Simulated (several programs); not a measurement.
## What each method gives for TiSe2 (1T monolayer)

TiSe2 as a 1T monolayer, relaxed with r2SCAN in the unnamed code, was computed with several methods. In-plane lattice: a = 3.556 Å, b = 3.556 Å, γ = 120.0°; thickness between the outer nuclei 3.04 Å. Ti is surrounded by 6 Se at 2.55 Å; Se is surrounded by 3 Ti at 2.55 Å. Values at 0 K without nuclear motion; spin polarisation is off, and the phase may be a hypothetical one.

```
CELL_PARAMETERS angstrom
3.55650 0.00000 0.00000
-1.77825 3.08002 0.00000
0.00000 0.00000 30.49028
ATOMIC_POSITIONS crystal
Ti 0.00000 0.00000 0.29518
Se 0.33333 0.66667 0.34501
Se 0.66667 0.33333 0.24534
```
Two periodic directions, a and b.

Gaps and times are for a single point on this cell. Times are rough, from shared hosts (AMD EPYC 7R13 Processor; Arm Neoverse N1; NVIDIA H100 80GB HBM3), and each method has its own mesh and cell size. PM6 (MOPAC), PM7 (MOPAC), GFN1-xTB (tblite), GFN2-xTB (tblite) treat a cluster of cells at its zone centre, which samples few k points: where these miss a band edge, the gap comes out too large for that reason alone. Gaps from k meshes are read at a limited set of points (mesh, symmetry points, PBE's band edges), so each method's own least gap may be somewhat smaller. xTB and the PM methods were fitted mostly to molecules, and can miss a solid's gap by electronvolts. Minimal bases can be far off for gaps. Times of the plane-wave ladder aren't listed, since it ran on unlike processors and cards. d marks a direct gap, i an indirect one (no mark: not told apart), a dash a value that wasn't computed or didn't pass its checks.

```json
{"method": "GFN1-xTB (tblite)", "kind": "tight binding", "gap (eV)": "0.02", "atoms computed": "cluster", "processor time": "–"}
{"method": "GFN2-xTB (tblite)", "kind": "tight binding", "gap (eV)": "0.14", "atoms computed": "cluster", "processor time": "–"}
{"method": "PBE+SOC", "kind": "semilocal", "gap (eV)": "overlap 0.41", "atoms computed": "3", "processor time": "–"}
{"method": "light PBE (260 eV and a coarse mesh)", "kind": "light plane-wave", "gap (eV)": "overlap 0.38", "atoms computed": "3", "processor time": "7.4 s"}
{"method": "LDA", "kind": "semilocal", "gap (eV)": "overlap 0.41", "atoms computed": "3", "processor time": "–"}
{"method": "PM7 (MOPAC)", "kind": "semi-empirical", "gap (eV)": "4.18", "atoms computed": "cluster", "processor time": "–"}
{"method": "PM6 (MOPAC)", "kind": "semi-empirical", "gap (eV)": "4.19", "atoms computed": "cluster", "processor time": "–"}
{"method": "PBE/single zeta (GPAW)", "kind": "small basis", "gap (eV)": "overlap 0.09", "atoms computed": "3", "processor time": "–"}
{"method": "PBE", "kind": "semilocal", "gap (eV)": "overlap 0.40", "atoms computed": "3", "processor time": "–"}
{"method": "PBE0", "kind": "hybrid", "gap (eV)": "0.77 i", "atoms computed": "3", "processor time": "–"}
{"method": "HSE06", "kind": "hybrid", "gap (eV)": "0.15 i", "atoms computed": "3", "processor time": "–"}
{"method": "r2SCAN", "kind": "semilocal", "gap (eV)": "overlap 0.18", "atoms computed": "3", "processor time": "–"}
```

Against HSE06 (0.15 eV) and with closed or daggered gaps left aside, the nearest gap at the points sampled is that of GFN2-xTB (tblite) (-0.01 eV) and the farthest that of PM6 (MOPAC) (+4.04 eV). HSE06 is only a yardstick of convenience, and nearness to it can be luck.

With PBE and r2SCAN the bands overlap or touch, or nearly. Semilocal functionals can close a real gap, so this doesn't show a metal; small gaps of other methods may in turn close between the points read or with spin-orbit coupling, and the solid may be a semimetal.

Only the rows marked +SOC include spin-orbit coupling.
